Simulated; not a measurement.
Put Be2Se3 in P6/mmm (No. 191): Be on 2d; Se on 3f.

Method: DFT PBE, scalar-relativistic, plane waves, PAW. Cutoff 420 eV, Γ-centred mesh, Gaussian smearing, no spin polarisation.

Formation energies are uncorrected and refer to the elements' standard structures at the same level.

Question: Predict the relaxed structure.

Answer:

Space group P6/mmm (No. 191). a = 6.889 Å, b = 6.889 Å, c = 2.868 Å, α = 90.00°, β = 90.00°, γ = 120.00°
| atom | site | symmetry | x | y | z |
| --- | --- | --- | --- | --- | --- |
| Be | 2d | -6m2 | 0.3333 | 0.6667 | 0.5000 |
| Se | 3f | mmm | 0.5000 | 0.0000 | 0.0000 |

Be has 6 Se at 2.45 Å and 2 Be at 2.87 Å; around Se lie 4 Be at 2.45 Å and 2 Se at 2.87 Å. Another local minimum with the same sites may exist.

Question: Where does its energy lie, and is it a metal?

Answer: The formation energy is +0.15 eV/atom and the gap on the 6×6×12 mesh of the 5-atom cell is 0 eV (a metal). It can't be a ground state, since the elements alone are lower.

The last run used Gaussian smearing of 0.10 eV. The reference form of Se is held partly by dispersion forces, which this level lacks. A structure relaxed within its symmetry needn't be a true minimum. Another cell of Be2Se3 relaxed alike, in P-62m, lies 0.42 eV/atom lower, so this cell isn't the stable form at this level.

Wall times with 5 atoms in the input, where recorded: PBE single point, 8.7 s; PBE cell relaxation (4 runs), 25 s to 3.7 min each. They ran on one thread of AMD EPYC (Zen 3). Launch command: `dft run input.yaml --threads 1 --pin off --max-ram 2560MiB --backend cpu --events-out ev --progress --plain --runs-dir out`. This isn't a like-for-like benchmark. The hosts were shared with other jobs. The program was a development build.
